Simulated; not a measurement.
**Be3CdTe4 (Pmn2_1) at 2 levels of theory**

One geometry, relaxed with PBE; plane waves with PAW potentials, scalar-relativistic. No spin polarisation. Gaps are the least over mesh and band path; pressure is positive in compression.

```
CELL_PARAMETERS angstrom
8.32155 0.00000 0.00000
0.00000 7.17948 0.00000
0.00000 0.00000 6.84584
ATOMIC_POSITIONS crystal
Be 0.75108 0.66261 0.49928
Be 0.24892 0.66261 0.49928
Be 0.50000 0.82032 0.99965
Be 0.00000 0.17968 0.49965
Be 0.25108 0.33739 0.99928
Be 0.74892 0.33739 0.99928
Cd 0.00000 0.83715 0.00515
Cd 0.50000 0.16285 0.50515
Te 0.00000 0.84339 0.41587
Te 0.50000 0.79440 0.36048
Te 0.72719 0.65147 0.86014
Te 0.27281 0.65147 0.86014
Te 0.22719 0.34853 0.36014
Te 0.77281 0.34853 0.36014
Te 0.50000 0.15661 0.91587
Te 0.00000 0.20560 0.86048
```

```csv
level,cutoff (eV),k mesh,gap (eV),pressure (GPa)
PBE,420,4×4×4,1.80,0.0
```

What comes out on the same cell with r2SCAN?

```csv
level,cutoff (eV),k mesh,gap (eV),pressure (GPa)
r2SCAN,500,4×4×4,2.16,-0.5
```

Spin-orbit coupling matters for the bands of heavy elements and is left out.

It was reached by relaxing an invented guess, and it needn't be the stable form of this composition.

Wall-clock times with 16 atoms in the input, where recorded: PBE cell relaxation (2 runs), 3.5 to 10 min each; PBE single point, 16 min; r2SCAN single point, 23 min. They ran on one thread of Intel Xeon at 2.7 GHz. The times give a sense of scale, and aren't a controlled comparison. The hosts were shared with other jobs. The program was a development build.
